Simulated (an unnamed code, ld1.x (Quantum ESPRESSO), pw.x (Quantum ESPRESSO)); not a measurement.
## From atom to crystal: TM potential for Al

aluminium, norm-conserving Troullier–Martins (Kleinman–Bylander form), made with ld1.x (Quantum ESPRESSO) 7.5 (PBEsol, scalar-relativistic). Core [Ne], reference 3s2 3p1. Waves: 3p (bound): rc 2.75 bohr; 3d channel at 0.15 Ry: rc 2.45 bohr; 3s (bound): rc 1.90 bohr. Local part: the s channel. Core correction: a·sin(br)/r model core inside 1.25 bohr.

Crystal test: sc Al in pw.x 7.5, no spin, 12³ k-points, Fermi–Dirac smearing 0.01 Ry, cutoffs 50/200 Ry. The reference is all-electron LAPW (unnamed code) with the same functional, mesh and smearing; V0 and B0 come from Birch–Murnaghan fits to the pressures at five volumes. Errors are pseudo minus all-electron; Δ is the rms difference of the E(V) curves that follow from these fits, minima aligned, over ±6 % about the mean V0. Mesh and smearing are coarse, so the numbers serve the comparison and aren't converged zero-temperature values; the lattice is a test structure that the element need not adopt.

```
V (Å³/atom)  P all-electron (GPa)  P pseudo (GPa)
     18.674                  3.64            3.13
     19.166                  1.80            1.33
     19.657                  0.19           -0.25
     20.148                 -1.23           -1.64
     20.640                 -2.47           -2.86
```

All-electron: a0 = 2.702 Å (V0 = 19.72 Å³/atom), B0 = 59.6 GPa.

Pseudopotential: mean pressure error (GPa): -0.44; a0 (Å): 2.695; a0 error (%): -0.24; B0 error (%): +1.1; Δ (meV/atom): 1.9. The largest radius (2.75 bohr) exceeds half the bond length (2.55 bohr), so the spheres overlap, which is one possible source of error among others.

Problem. At the middle volume, how do free energy and pressure move when the wave cutoff is lowered (ecutrho kept at four times it)?

Solution.

| cutoff (Ry) | shift of F (meV/atom) | shift of P (GPa) |
| --- | --- | --- |
| 22 | +31.9 | -0.55 |
| 30 | +6.2 | -0.05 |
| 40 | +0.7 | +0.01 |

The 8 pw.x runs together took about 37 s on one core of a shared server CPU.
